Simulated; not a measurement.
Computed with DFT PBE, scalar-relativistic, plane waves, PAW. Cutoff 420 eV, Γ-centred meshes of about 0.25 Å⁻¹ or finer for metals and 0.3 Å⁻¹ for insulators (2π included), Gaussian smearing. No spin polarisation.

A search over trial structures of K₃HF₄ gave this relaxed cell.

```cif
data_structure
_symmetry_space_group_name_H-M 'Pm'
_symmetry_Int_Tables_number 6
_cell_length_a 3.4097
_cell_length_b 3.6035
_cell_length_c 11.5031
_cell_angle_alpha 90.000
_cell_angle_beta 90.527
_cell_angle_gamma 90.000
_cell_volume 141.33
loop_
_atom_site_label
_atom_site_type_symbol
_atom_site_symmetry_multiplicity
_atom_site_Wyckoff_symbol
_atom_site_fract_x
_atom_site_fract_y
_atom_site_fract_z
_atom_site_occupancy
K1 K 1 b 0.99620 0.50000 0.69835 1
K2 K 1 b 0.00477 0.50000 0.26764 1
K3 K 1 a 0.00187 0.00000 0.97955 1
H1 H 1 a 0.49682 0.00000 0.50116 1
F1 F 1 a 0.50649 0.00000 0.15690 1
F2 F 1 a 0.50009 0.00000 0.40904 1
F3 F 1 b 0.50020 0.50000 0.87620 1
F4 F 1 a 0.49356 0.00000 0.61115 1
```

Problem. Does it survive phonon and random-displacement tests?

Solution. As far as tested, yes. The phonons on a 2×2×1 q mesh of the computed 8-atom cell show no imaginary mode. After random moves of the atoms it relaxes back. The optical modes at Γ run from 37 to 2167 cm⁻¹ without the long-range field that lifts LO modes in polar insulators. K on its first site has 6 F at 2.66–2.68 Å; K on its second site is surrounded by 8 F at 2.78–2.98 Å; around H lie 1 F at 1.06 Å and 1 F at 1.27 Å; F on its first site has 6 K at 2.66–2.80 Å and 1 F at 2.90 Å; 4 more sites not described.

Wall-clock times, where recorded: PBE cell relaxation (8 atoms), 73 s on one thread; PBE phonon run, 13 min on 3 threads. They ran on Intel Xeon Platinum 8259CL (Skylake/Cascade Lake). Launch command of the longer: `dft run input.yaml --threads 3 --pin off --max-ram 7680MiB --backend cpu --events-out ev --progress --plain --runs-dir out`. This isn't a like-for-like benchmark. The hosts were shared, and the program was a development build.
